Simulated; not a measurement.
SbRu, single run

Input:

```yaml
crystal:
  lattice:
    - [-3.975089, 0.0, 0.0]
    - [0.0, -4.666408, 0.0]
    - [0.0, 2.333204, 5.487351]
  atoms:
    - { symbol: Sb, position: [0.75, 0.07, 0.14] }
    - { symbol: Sb, position: [0.25, 0.93, 0.86] }
    - { symbol: Ru, position: [0.75, 0.36, 0.72] }
    - { symbol: Ru, position: [0.25, 0.64, 0.28] }
  symmetry: { tolerance: 0.0003 }
kpoints:
  mp_grid: { grid: [5, 4, 4], shift: [0, 0, 0] }
magnetization:
  spin_polarized: false
scf:
  occupations: { method: fermi_dirac, width: 0.3 }
  n_extra_bands: 0
  max_iter: 100
hamiltonian:
  pseudopotentials: { kind: paw }
  xc: pbe
basis:
  ecutwfc: 420
output:
  forces: true
  stress: true
  eigenvalues: true
```

Launch command:

```bash
dft run input.yaml --threads 1 --pin off --max-ram 2560MiB --backend cpu --events-out ev --progress --plain --runs-dir out
```

Origin of the cell: a known structure type with other elements, at an estimated volume, so it need not be a known compound.

Output:

```
Error: inconsistent input (scf.n_extra_bands, scf.occupations.method): n_bands = 31 leaves no empty band above the 31 bands per channel that the deck's 62 electrons occupy, and the occupations search for the Fermi level (a smearing at a finite width, or tetrahedra): a level found among occupied bands alone can fill a metal as an insulator; raise scf.n_extra_bands until at least […]
```

Q: Why did it fail?

A: It holds too few bands: `scf.n_extra_bands` typed as 0; `scf.occupations` typed as { method: fermi_dirac, width: 0.3 }. The program refused the input.

Run time: the run behind this (4 atoms in its input) lasted 0.05 s of wall time on one thread of Intel Xeon 6975P-C (Granite Rapids). The host was shared with other jobs. The program was a development build.
